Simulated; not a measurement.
**Ti2C: from a guess to a relaxed structure**

Theory: DFT PBE, scalar-relativistic, plane waves, PAW. Cutoff 420 eV, Gaussian smearing, Γ-centred meshes. Cell and atoms relax first on a coarse mesh, the cell is then made exact in the group found at 0.06 to 0.08 Å, and last on a converged mesh; the steps can't lower the symmetry of their start. No spin polarisation.

This trial cell of Ti2C was written down by chemical analogy (I4_1/amd, No. 141). Its size is a guess.

```xyz
6
Lattice="-2.1400 2.1400 4.2900 2.1400 -2.1400 4.2900 2.1400 2.1400 -4.2900" Properties=species:S:1:pos:R:3 pbc="T T T"
Ti    0.0000    2.1400    0.0858
Ti    0.0000    2.1400    4.2042
Ti    0.0000    0.0000    6.5208
Ti    0.0000    0.0000    2.0592
C     0.0000    2.1400    2.1450
C     0.0000    0.0000    0.0000
```

Energies over the elements count from the elements' standard structures at the same level, with no fitted energy shifts.

Task: Which structure results?

Result: The symmetry stays I4_1/amd (No. 141). The end has the anti-anatase type. The volume per atom grows by 2.4 %, from 13.1 to 13.4 Å³. The shortest distance goes from 2.06 Å (Ti–C) to 2.10 Å (Ti–C). Conventional cell: a = 4.251 Å, c = 8.910 Å. Ti has 3 C at 2.10–2.13 Å, 10 Ti at 2.90–3.08 Å and 2 Ti at 3.27 Å; around C lie 6 Ti at 2.10–2.13 Å.

```
CELL_PARAMETERS angstrom
-2.12552 2.12552 4.45492
2.12552 -2.12552 4.45492
2.12552 2.12552 -4.45492
ATOMIC_POSITIONS crystal
Ti 0.51420 0.01420 0.50000
Ti 0.98580 0.48580 0.50000
Ti 0.76420 0.76420 0.00000
Ti 0.23580 0.23580 0.00000
C 0.75000 0.25000 0.50000
C 0.00000 0.00000 0.00000
```

Task: How does it come out in energy, and is it a metal?

Result: The energy over the elements is −0.61 eV/atom and the gap on the 10×10×10 mesh of the 6-atom cell is 0 eV (a metal).

The last run used Gaussian smearing of 0.10 eV. The reference form of C is held partly by dispersion forces, which this level lacks. A structure relaxed within its symmetry needn't be a true minimum. Another cell of the same search, in Fd-3m, lies 56 meV/atom lower, so this cell isn't the stable form at this level.

Wall times, where recorded: PBE single point (6 atoms), 47 s; PBE cell relaxation (3 runs, 6 to 12 atoms), 35 s to 2.6 min each. They ran on one thread of AMD EPYC (Zen 3). Launch command: `dft run input.yaml --threads 1 --pin off --max-ram 2560MiB --backend cpu --events-out ev --progress --plain --runs-dir out`. This isn't a like-for-like benchmark. The hosts were shared, so the times are rough. The program was a development build.
